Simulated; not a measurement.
HgO (begun as NiAs type, now distorted NiAs), DFT, PBE, all-electron LAPW, scalar-relativistic, on 2 threads of Arm Neoverse V1 (shared host).

Command: `dft run input.yaml --threads 2 --pin off --max-ram 5120MiB --backend cpu --events-out ev --progress --plain --runs-dir out`

```yaml
crystal:
  lattice:
    - [2.383891058, 0.0, 0.0]
    - [-1.191945529, 2.0645102161, 0.0]
    - [0.0, 0.0, 5.8042643561]
  atoms:
    - { symbol: Hg, position: [0.0, 0.0, 0.0] }
    - { symbol: Hg, position: [0.0, 0.0, 0.5] }
    - { symbol: O, position: [0.3333333333, 0.6666666667, 0.25] }
    - { symbol: O, position: [0.6666666667, 0.3333333333, 0.75] }
kpoints:
  mp_grid: { grid: [13, 13, 7] }
scf:
  occupations: { method: fermi_dirac, width: 0.1 }
hamiltonian:
  xc: pbe
  pseudopotentials: { kind: all_electron, lapw: { basis_error: 0.0005 } }
output:
  forces: true
  stress: true
  eigenvalues: true
  populations: true
```

**Question.** How large is the problem that the program sets up?

**Answer.** 84 irreducible k-points, 675 plane waves at Γ, 70 bands.

**Question.** About how long does it take, and how much memory?

**Answer.** 66 s of wall time for 10 SCF iterations, with a peak of 1 GiB. Times on shared machines scatter by tens of per cent.
